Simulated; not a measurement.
# Dielectric response of ZnO (10-10) films

How well do thin wurtzite ZnO (10-10) films screen a perpendicular field?

Main program and level: unnamed code; plane-wave DFT, PBE, built-in PAW, in the first sound run; inputs show where later runs differ.

### 1. Set-up

The cell holds 12 atoms: 6 Zn and 6 O. Its edges and angles: a = 3.250 Å, b = 5.210 Å, c = 24.567 Å, α = 90.0°, β = 90.0°, γ = 90.0°. It derives from ZnO (wurtzite ZnO). Vacuum lies along c.

### 2. Relaxation, 12 atoms, units 3

The structure is relaxed first, because levels and dipoles at a surface follow the positions of the outer atoms.

Contents of input.yaml:

```yaml
crystal:
  lattice:
    - [3.25, 0.0, 0.0]
    - [0.0, 5.21, 0.0]
    - [0.0, 0.0, 24.567359312]
  atoms:
    - { symbol: Zn, position: [0.0, 0.0, 0.3663397391] }
    - { symbol: O, position: [0.0, 0.382, 0.3663397391] }
    - { symbol: Zn, position: [0.5, 0.5, 0.404528385] }
    - { symbol: O, position: [0.5, 0.882, 0.404528385] }
    - { symbol: Zn, position: [0.5, 0.0, 0.480905677] }
    - { symbol: O, position: [0.5, 0.382, 0.480905677] }
    - { symbol: Zn, position: [0.0, 0.5, 0.519094323] }
    - { symbol: O, position: [0.0, 0.882, 0.519094323] }
    - { symbol: Zn, position: [0.0, 0.0, 0.595471615] }
    - { symbol: O, position: [0.0, 0.382, 0.595471615] }
    - { symbol: Zn, position: [0.5, 0.5, 0.6336602609] }
    - { symbol: O, position: [0.5, 0.882, 0.6336602609] }
kpoints:
  mp_grid: { grid: [8, 6, 1] }
hamiltonian:
  xc: pbe
scf:
  occupations: { method: fixed }
  convergence: { dr2_threshold: 1.0e-09 }
efield:
  axis: 3
  dipole_correction: true
  ramp_position: 0.97
  ramp_width: 0.06
relax:
  f_tol: 0.003
  max_steps: 100
output:
  write_potential: true
  write_density: true
  volumetric_format: npy
```

Run with:

```bash
$ dft run input.yaml --threads 16 --pin off --max-ram 32768MiB --backend cpu --events-out ev --progress --plain --runs-dir out
```

Numbers of over 12 decimals in the logs are rounded to 6 here.

Log:

```text
Engine: dft, aarch64-unknown-linux-gnu
Pseudopotentials: kind: paw
Pseudopotential: Zn, paw, valence charge 12, recommended cutoff 420 eV (normal), Zn.paw
Pseudopotential: O, paw, valence charge 6, recommended cutoff 420 eV (normal), O.paw
Functional definition: PBE
  parameter kappa = 0.804
  parameter beta = 0.066725
  exchange = pbe_x(kappa = kappa, mu = beta*pi^2/3)
  correlation = pbe_c(beta = beta)
Crystal: 12 atoms, lattice volume = 415.987 Å³
Basis set: ecut = 420 eV, 8177 PW (Γ), exchange–correlation on 48×72×360 points (8 copies of the dense FFT grid, shifted against one another)
Bands: 66, of which v1, the nominal top of the filled ones, is band 54 counted from 1 (53 counted from 0)
Symmetry: 2 space group operations
k-points: 20 of 48 (time reversal used)
Non-local potential: Zn, projectors of the file, l = 0: 2, l = 1: 2, l = 2: 3, l = 3: 1
Non-local potential: O, projectors of the file, l = 0: 2, l = 1: 2, l = 2: 1
PAW form: soft (Blöchl's): semilocal exchange-correlation on the pseudo side does not see the compensation charge
PAW one-centre angular grid: Zn, 590 points (default); XC on 64 Gauss nodes
PAW one-centre angular grid: O, 110 points (default); XC on 64 Gauss nodes
Initial density: superposition of atomic densities (neutral atoms: chi_scale 0, normalization atom), corrected by the library's trained network
Initial wavefunctions: pseudopotential atomic-orbital guess
Functional: x = pbe(κ = 0.804, μ = 0.219515), c = pbe(β = 0.066725)
SCF iter   1: F=—  HF=-23318.546337 eV  |F-HF|=—  |Δ(HF+E_count)|=         —  Δρ=1.34e-3  dr2=6.73e-3  ethr=1.77e-3  p=0.000 e·Å  D=5.00e-14 V/Å  ΔV_dip=-0.00 eV  dr2_dipole=3.70e-8  V_vac-E_F(+/−)=4.94/4.94 eV  ⟨swp⟩=5.4  Hψ=4993  notcnv=0  defer=197
efield: sawtooth ramp at fractional position 0.9700 (set: `efield.ramp_position`, or a place that a band, a saddle search or an elastic batch's reference lends), width 0.0600; the density the first Hamiltonian is built on has a dipole p = 0.000 e·Å; the dipole correction subtracts the counter field D = 5.00e-14 V/Å, which shifts the + side's vacuum level by -0.00 eV against the − side's; the planar-averaged density in the ramp window peaks in size at 4.1e-6 e/Å³
preconditioner: auto → Resta (q_TF=auto, 2.179 Å⁻¹)  ε∞=3.8  [insulator: Δε(μ)=0.495 eV  Ē_g=11.357 eV  n_scr=60 (ndim 8)  ℏωp=18.9 eV  f_vac=0.620  ε∞_Penn≈3.8  vacuum switching on, ρ_ref=9.4e-3 e/Å³]
SCF iter   2: F=—  HF=-23318.548702 eV  |F-HF|=—  |Δ(HF+E_count)|=   2.36e-3  Δρ=5.83e-4  dr2=9.58e-4  ethr=6.24e-6  p=0.000 e·Å  D=2.59e-5 V/Å  ΔV_dip=-0.00 eV  dr2_dipole=2.36e-8  V_vac-E_F(+/−)=5.00/5.00 eV  ⟨swp⟩=3.0  Hψ=2821  notcnv=0  defer=200  κ⁻¹=1.0e0(r=1)
density mixer auto → broyden: gapped, with many states about μ (density of states about μ 0.27 of a free-electron gas's, 60 screened modes)
SCF iter   3: F=—  HF=-23318.549064 eV  |F-HF|=—  |Δ(HF+E_count)|=   3.62e-4  Δρ=3.30e-4  dr2=3.54e-4  ethr=8.87e-7  p=0.000 e·Å  D=4.30e-6 V/Å  ΔV_dip=-0.00 eV  dr2_dipole=8.16e-11  V_vac-E_F(+/−)=5.03/5.03 eV  ⟨swp⟩=2.0  Hψ=2341  notcnv=0  defer=200  κ⁻¹=1.3e-1(r=2)
SCF iter   4: F=—  HF=-23318.549252 eV  |F-HF|=—  |Δ(HF+E_count)|=   1.88e-4  Δρ=9.18e-5  dr2=3.52e-5  ethr=3.28e-7  p=-0.000 e·Å  D=-1.81e-6 V/Å  ΔV_dip=0.00 eV  dr2_dipole=9.80e-11  V_vac-E_F(+/−)=5.05/5.05 eV  ⟨swp⟩=2.0  Hψ=2221  notcnv=0  defer=200  κ⁻¹=9.5e-3(r=3)
SCF iter   5: F=—  HF=-23318.549300 eV  |F-HF|=—  |Δ(HF+E_count)|=   4.84e-5  Δρ=3.71e-5  dr2=4.89e-6  ethr=3.26e-8  p=-0.000 e·Å  D=-4.20e-7 V/Å  ΔV_dip=0.00 eV  dr2_dipole=4.63e-11  V_vac-E_F(+/−)=5.06/5.06 eV  ⟨swp⟩=2.0  Hψ=2307  notcnv=0  defer=200  κ⁻¹=9.4e-4(r=4)
SCF iter   6: F=—  HF=-23318.549349 eV  |F-HF|=—  |Δ(HF+E_count)|=   4.85e-5  Δρ=1.96e-5  dr2=1.50e-6  ethr=4.53e-9  p=0.000 e·Å  D=4.43e-7 V/Å  ΔV_dip=-0.00 eV  dr2_dipole=2.67e-11  V_vac-E_F(+/−)=5.06/5.06 eV  ⟨swp⟩=2.0  Hψ=2256  notcnv=0  defer=193  κ⁻¹=4.7e-4(r=5)
SCF iter   7: F=—  HF=-23318.549350 eV  |F-HF|=—  |Δ(HF+E_count)|=   1.52e-6  Δρ=8.62e-6  dr2=2.54e-7  ethr=1.39e-9  p=0.000 e·Å  D=1.40e-7 V/Å  ΔV_dip=-0.00 eV  dr2_dipole=1.81e-13  V_vac-E_F(+/−)=5.06/5.06 eV  ⟨swp⟩=2.0  Hψ=2176  notcnv=0  defer=193  κ⁻¹=2.2e-5(r=6)
SCF iter   8: F=—  HF=-23318.549350 eV  |F-HF|=—  |Δ(HF+E_count)|=   2.84e-7  Δρ=3.58e-6  dr2=4.80e-8  ethr=2.35e-10  p=0.000 e·Å  D=4.49e-8 V/Å  ΔV_dip=-0.00 eV  dr2_dipole=6.36e-13  V_vac-E_F(+/−)=5.06/5.06 eV  ⟨swp⟩=2.0  Hψ=2193  notcnv=0  defer=193  κ⁻¹=2.1e-5(r=7)
SCF iter   9: F=—  HF=-23318.549350 eV  |F-HF|=—  |Δ(HF+E_count)|=   3.08e-8  Δρ=1.28e-6  dr2=4.31e-9  ethr=4.44e-11  p=-0.000 e·Å  D=-8.43e-8 V/Å  ΔV_dip=0.00 eV  dr2_dipole=2.78e-13  V_vac-E_F(+/−)=5.06/5.06 eV  ⟨swp⟩=2.0  Hψ=2124  notcnv=0  defer=194  κ⁻¹=4.8e-7(r=8)
SCF iter  10: F=—  HF=-23318.549350 eV  |F-HF|=—  |Δ(HF+E_count)|=   2.42e-8  Δρ=6.57e-7  dr2=1.08e-9  ethr=1.00e-12  p=0.000 e·Å  D=4.93e-8 V/Å  ΔV_dip=-0.00 eV  dr2_dipole=1.45e-13  V_vac-E_F(+/−)=5.06/5.06 eV  ⟨swp⟩=8.2  Hψ=8903  notcnv=0  κ⁻¹=3.2e-7(r=8)
SCF iter  11: F=-23318.549350 eV  HF=-23318.549350 eV  |F-HF|=4.47e-10  |Δ(HF+E_count)|=  1.64e-10  Δρ=2.35e-7  dr2=1.82e-10  ethr=1.00e-12  p=0.000 e·Å  D=8.12e-9 V/Å  ΔV_dip=-0.00 eV  dr2_dipole=1.26e-17  V_vac-E_F(+/−)=5.06/5.06 eV  ⟨swp⟩=7.3  Hψ=7738  notcnv=0
SCF 1 converged in 11 iterations: F = -23318.549350 eV  dr2 = 1.82e-10
  greatest PAW one-centre occupation: 0.988 electrons in one spin orbital (limit 2), on the Zn atom at site 10 (counted from 0), in its partial waves of l = 2
relax step   1: F+E_penalty+E_count = -23318.54935040 eV  Δ(F+E_penalty+E_count) = +0.000e0 eV  max|allowed force component| = 1.345e0 eV/Å  Δτ_max = 0.0000 Å  (11 SCF iters, accepted)
Initial density: handed on by an earlier stage of this run
Initial wavefunctions: those handed on with the density
iter 1 solved again at ethr=8.65e-5 eV; its pass at ethr=3.10e-3 eV (dr2=9.34e-2 eV) is discarded
SCF iter   1: F=—  HF=-23318.952405 eV  |F-HF|=—  |Δ(HF+E_count)|=         —  Δρ=5.34e-3  dr2=9.13e-2  ethr=8.65e-5  p=0.000 e·Å  D=8.12e-9 V/Å  ΔV_dip=-0.00 eV  dr2_dipole=8.48e-13  V_vac-E_F(+/−)=5.06/5.06 eV  ⟨swp⟩=1.6  Hψ=4906  notcnv=0  defer=200
[...]
relax step   5: F+E_penalty+E_count = -23319.18526610 eV  Δ(F+E_penalty+E_count) = -4.799e-3 eV  max|allowed force component| = 2.778e-2 eV/Å  Δτ_max = 0.0369 Å  (10 SCF iters, accepted)
[...]
relax step   6: F+E_penalty+E_count = -23319.18577833 eV  Δ(F+E_penalty+E_count) = -5.122e-4 eV  max|allowed force component| = 7.807e-3 eV/Å  Δτ_max = 0.0112 Å  (9 SCF iters, accepted)
[...]
relax step   7: F+E_penalty+E_count = -23319.18579547 eV  Δ(F+E_penalty+E_count) = -1.715e-5 eV  max|allowed force component| = 3.710e-3 eV/Å  Δτ_max = 0.0019 Å  (7 SCF iters, accepted)
SCF iter   1: F=—  HF=-23319.185759 eV  |F-HF|=—  |Δ(HF+E_count)|=         —  Δρ=5.41e-5  dr2=1.32e-5  ethr=1.46e-7  p=-0.000 e·Å  D=-1.71e-8 V/Å  ΔV_dip=0.00 eV  dr2_dipole=8.57e-15  V_vac-E_F(+/−)=5.80/5.80 eV  ⟨swp⟩=2.0  Hψ=2760  notcnv=0  defer=198
efield: sawtooth ramp at fractional position 0.9700 (set: `efield.ramp_position`, or a place that a band, a saddle search or an elastic batch's reference lends), width 0.0600; the density the first Hamiltonian is built on has a dipole p = -0.000 e·Å; the dipole correction subtracts the counter field D = -1.71e-8 V/Å, which shifts the + side's vacuum level by +0.00 eV against the − side's; the planar-averaged density in the ramp window peaks in size at 8.7e-7 e/Å³
preconditioner: auto → Resta (q_TF=auto, 2.179 Å⁻¹)  ε∞=3.6  [insulator: Δε(μ)=1.012 eV  Ē_g=11.682 eV  n_scr=60 (ndim 8)  ℏωp=18.9 eV  f_vac=0.630  ε∞_Penn≈3.6  vacuum switching on, ρ_ref=9.9e-3 e/Å³]
SCF iter   2: F=—  HF=-23319.185754 eV  |F-HF|=—  |Δ(HF+E_count)|=   5.05e-6  Δρ=2.78e-5  dr2=3.16e-6  ethr=1.22e-8  p=-0.000 e·Å  D=-4.48e-9 V/Å  ΔV_dip=0.00 eV  dr2_dipole=1.23e-14  V_vac-E_F(+/−)=5.80/5.80 eV  ⟨swp⟩=2.5  Hψ=2323  notcnv=0  defer=116  κ⁻¹=1.0e0(r=1)
density mixer auto → broyden: gapped, where msr1 would fit the directions that read negative (density of states about μ 0.10 of a free-electron gas's, 60 screened modes)
SCF iter   3: F=—  HF=-23319.185800 eV  |F-HF|=—  |Δ(HF+E_count)|=   4.57e-5  Δρ=9.38e-6  dr2=3.22e-7  ethr=2.92e-9  p=0.000 e·Å  D=1.87e-8 V/Å  ΔV_dip=-0.00 eV  dr2_dipole=2.12e-14  V_vac-E_F(+/−)=5.80/5.80 eV  ⟨swp⟩=2.0  Hψ=2204  notcnv=0  defer=116  κ⁻¹=2.0e-1(r=2)
SCF iter   4: F=—  HF=-23319.185800 eV  |F-HF|=—  |Δ(HF+E_count)|=   5.37e-8  Δρ=3.50e-6  dr2=3.77e-8  ethr=2.98e-10  p=0.000 e·Å  D=4.59e-9 V/Å  ΔV_dip=-0.00 eV  dr2_dipole=1.91e-16  V_vac-E_F(+/−)=5.80/5.80 eV  ⟨swp⟩=2.2  Hψ=2170  notcnv=0  defer=116  κ⁻¹=8.4e-3(r=3)
SCF iter   5: F=—  HF=-23319.185800 eV  |F-HF|=—  |Δ(HF+E_count)|=   4.07e-9  Δρ=1.10e-6  dr2=4.10e-9  ethr=3.49e-11  p=0.000 e·Å  D=1.74e-10 V/Å  ΔV_dip=-0.00 eV  dr2_dipole=3.49e-15  V_vac-E_F(+/−)=5.80/5.80 eV  ⟨swp⟩=2.1  Hψ=2233  notcnv=0  defer=116  κ⁻¹=2.3e-3(r=4)
SCF iter   6: F=-23319.185800 eV  HF=-23319.185800 eV  |F-HF|=7.06e-10  |Δ(HF+E_count)|=   1.13e-9  Δρ=5.15e-7  dr2=6.67e-10  ethr=1.00e-12  p=-0.000 e·Å  D=-7.26e-9 V/Å  ΔV_dip=0.00 eV  dr2_dipole=2.26e-15  V_vac-E_F(+/−)=5.80/5.80 eV  ⟨swp⟩=7.9  Hψ=8050  notcnv=0
SCF 8 converged in 6 iterations: F = -23319.185800 eV  dr2 = 6.67e-10
relax step   8: F+E_penalty+E_count = -23319.18579981 eV  Δ(F+E_penalty+E_count) = -4.341e-6 eV  max|allowed force component| = 3.598e-4 eV/Å  Δτ_max = 0.0008 Å  (6 SCF iters, accepted)
NSCF: frozen V_eff on 20 k-points
the band table was solved once a step of the walk had ended and its energy, with any forces and stress, was formed, with the checks that follow a solve (7282 applications of the Hamiltonian). They found nothing against the state; the energy, forces and stress were not computed again (output.eigenvalues in the input reference)
WARN: The output density's exchange-correlation potential varies sharply where the density is thin. Do not read a vacuum level from v_tot or v_xc, or from such a field of the output density. On a cell that repeats whose density bears no net charge and no dipole along the vacuum's axis use v_es (v_loc + v_h of the components); under efield.dipole_correction with no amplitude use v_es + v_field, which holds any externa [...]
SCF converged after 6 iterations
Stability not checked: this state was not tested for a lower state beside it, because the mixer in use, unlike msr1, does not test its closes by its own steps (another_mixer; see scf.mixing.algorithm and scf.lower_state_search)
Free energy (F): -23319.185800 eV
Harris-Foulkes:  -23319.185800 eV  (|F-HF|=7.06e-10)
Internal energy: -23319.185800 eV  (E = F + TS)
E sigma→0 (E₀):  -23319.185800 eV
Fermi energy:    -1.258893 eV
Dipole field:    D = 0.000000 V/Å  (p = 0.000000 e·Å, saw-weighted, corrected)
Work function:   Φ+ = 5.7963 eV   Φ− = 5.7963 eV
Levels:          The Fermi level and band energies are counted from a zero that moves with the ramp; work functions are not
--- Per-component energies (eV) ---
  E_band       = -739.778662
  E_kinetic    = 1831.387668
  E_local      = -126426.248544  (includes V_loc(G=0)·N_el)
  E_nonlocal   = 4001.280368
  E_hartree    = 61675.884485
  E_xc         = -1258.984271
  E_vxc        = -868.042193  (∫ρ·V_xc dr)
  E_paw        = -11936.391894  (= ΣΔE_a)
  E_vpaw       = -2629.934831  (= ΣTr[D̂ρ^β])
  E_aug_tail   = 0.012480  (compensation charges beyond the density's cutoff)
  E_efield     = 0.000000  (sawtooth field / dipole correction)
  E_vefield    = 0.000000  (∫n·V_field dr)
  E_ewald      = 48793.873908
  E_smearing   = -0.000000  (= −TS)
  E_closure    = 0.000000  (closes the sum)
  Σ components = -23319.185800   (vs F -23319.185800, Δ=0.00e0)
--- Forces (eV/Å), atoms counted from 1 ---
  atom   1  Zn    -0.00000000     0.00005280    -0.00009588
  atom   2  O     -0.00000000    -0.00022974    -0.00005721
  atom   3  Zn    -0.00000000     0.00019571     0.00011290
  atom   4  O      0.00000000     0.00003176     0.00004850
  atom   5  Zn    -0.00000000     0.00030921    -0.00001975
  atom   6  O      0.00000000    -0.00035983     0.00004600
  atom   7  Zn    -0.00000000     0.00030921     0.00001982
  atom   8  O      0.00000000    -0.00035984    -0.00004610
  atom   9  Zn    -0.00000000     0.00019572    -0.00011288
  atom  10  O      0.00000000     0.00003176    -0.00004856
  atom  11  Zn    -0.00000000     0.00005280     0.00009588
  atom  12  O     -0.00000000    -0.00022970     0.00005717
  max |Σ_I F_I| component: 1.58e-7 eV/Å
--- Band table (eV; the first three rows and the last of 20) ---
  k-point 0: bands = [... 50 lower, -1.7677, -1.6050, -1.3746, -1.2589, -0.2471, 0.8817, 2.3457, 3.7413, ... 8 higher]
  k-point 1: bands = [... 50 lower, -1.8001, -1.6589, -1.4480, -1.3279, 0.2041, 1.1242, 2.4341, 3.6482, ... 8 higher]
  k-point 2: bands = [... 50 lower, -1.7900, -1.6861, -1.6147, -1.5032, 1.0830, 1.7262, 2.7077, 3.1737, ... 8 higher]
  k-point 19: bands = [... 50 lower, -2.7733, -2.7733, -2.3283, -2.3283, 3.8449, 3.8449, 4.4345, 4.4345, ... 8 higher]
--- Relaxed structure (8 steps of the walk, 8 accepted, 0 SCFs on fresh bases) ---
  F+E_penalty+E_count = -23319.18579981 eV   max|allowed force component| = 3.598e-4 eV/Å
  atoms:
    - { symbol: Zn, position: [9.829701810663551e-18, 0.030894, 0.378052] }
    - { symbol: O, position: [-3.667260289902884e-18, 0.379920, 0.361970] }
    - { symbol: Zn, position: [0.5, 0.494553, 0.396435] }
    - { symbol: O, position: [0.5, 0.873851, 0.404584] }
    - { symbol: Zn, position: [0.5, -0.00688089, 0.484760] }
    - { symbol: O, position: [0.5, 0.373663, 0.478000] }
    - { symbol: Zn, position: [-3.2344103926703923e-18, 0.493119, 0.515240] }
    - { symbol: O, position: [2.4387918685894212e-18, 0.873663, 0.522000] }
    - { symbol: Zn, position: [6.79260700336206e-18, -0.00544715, 0.603565] }
    - { symbol: O, position: [0, 0.373851, 0.595416] }
    - { symbol: Zn, position: [0.5, 0.530894, 0.621948] }
    - { symbol: O, position: [0.5, 0.879920, 0.638030] }
```

Elapsed: 35 s, on 16 threads of Arm Neoverse V1, shared host; peak memory 2.4 GiB.

Relaxation path:

| step | energy less that of the first step (eV) | largest force component (eV/Å) |
| --- | --- | --- |
| 1 | 0.0000 | 1.3452 |
| 2 | -0.3723 | 0.8642 |
| 3 | -0.5917 | 0.4900 |
| 4 | -0.6311 | 0.0904 |
| 5 | -0.6359 | 0.0278 |
| 6 | -0.6364 | 0.0078 |
| 7 | -0.6364 | 0.0037 |
| 8 | -0.6364 | 0.0004 |

The run keeps the 2 symmetry operations that it works with, so distortions that break them were not tested.

The atoms that moved most (Å):

| atom | dx | dy | dz | length |
| --- | --- | --- | --- | --- |
| Zn1 | 0.000 | 0.161 | 0.288 | 0.330 |
| Zn11 | 0.000 | 0.161 | -0.288 | 0.330 |
| Zn9 | 0.000 | -0.028 | 0.199 | 0.201 |
| Zn3 | 0.000 | -0.028 | -0.199 | 0.201 |
| O12 | 0.000 | -0.011 | 0.107 | 0.108 |
| O2 | 0.000 | -0.011 | -0.107 | 0.108 |
| Zn7 | 0.000 | -0.036 | -0.095 | 0.101 |
| Zn5 | 0.000 | -0.036 | 0.095 | 0.101 |

Numbers from this step:

```
gap on the k-mesh             : 1.012 eV
dipole along the normal       : 8.52e-8 e·Å
ionisation energy, upper face : 5.796 eV
electron affinity, upper face : 4.784 eV
```

Running mean over 2.815 Å of the planar mean; the ramp of the sawtooth is left out. Electron's electrostatic potential energy less the highest filled level against z:

| z (Å) | electron's electrostatic potential energy less the highest filled level (eV) |
| --- | --- |
| 3.5 | 5.80 |
| 4.0 | 5.80 |
| 4.5 | 5.80 |
| 5.0 | 5.80 |
| 5.5 | 5.79 |
| 6.0 | 5.78 |
| 6.5 | 5.72 |
| 7.0 | 5.39 |
| 7.5 | 4.02 |
| 8.0 | 1.60 |
| 8.5 | -1.08 |
| 9.0 | -2.94 |
| 9.5 | -3.53 |
| 10.0 | -3.82 |
| 10.5 | -3.96 |
| 11.0 | -3.75 |
| 11.5 | -3.51 |
| 12.0 | -3.61 |
| 12.5 | -3.63 |
| 13.0 | -3.51 |
| 13.5 | -3.71 |
| 14.0 | -3.95 |
| 14.5 | -3.86 |
| 15.0 | -3.58 |
| 15.5 | -3.07 |
| 16.0 | -1.41 |
| 16.5 | 1.24 |
| 17.0 | 3.73 |
| 17.5 | 5.29 |
| 18.0 | 5.70 |
| 18.5 | 5.78 |
| 19.0 | 5.79 |
| 19.5 | 5.80 |
| 20.0 | 5.80 |
| 20.5 | 5.80 |
| 21.0 | 5.80 |
| 21.5 | 5.80 |

The relaxation took 8 steps and lowered the energy by 0.64 eV; the largest force on the free atoms ends at 3.6e-4 eV/Å.

The gap is 1.01 eV, with the valence edge 5.80 eV and the conduction edge 4.78 eV under the upper vacuum level.

(Continued in part 2 of 7.)

[Logs are printed without paths, hosts, clocks, repeated set-up lines and the standing remarks that a program may print on its own settings, such as how far it seeks lower states.]

[Hosts, paths, dates, database ids (printed as entryN), source tags and the programs' standing remarks are cut or masked in the printed files.]

[Maps of the electrostatic potential energy from the program leave out the sawtooth potential of an applied field or a dipole correction, so their vacuum need not be flat; planar profiles and work functions include it.]
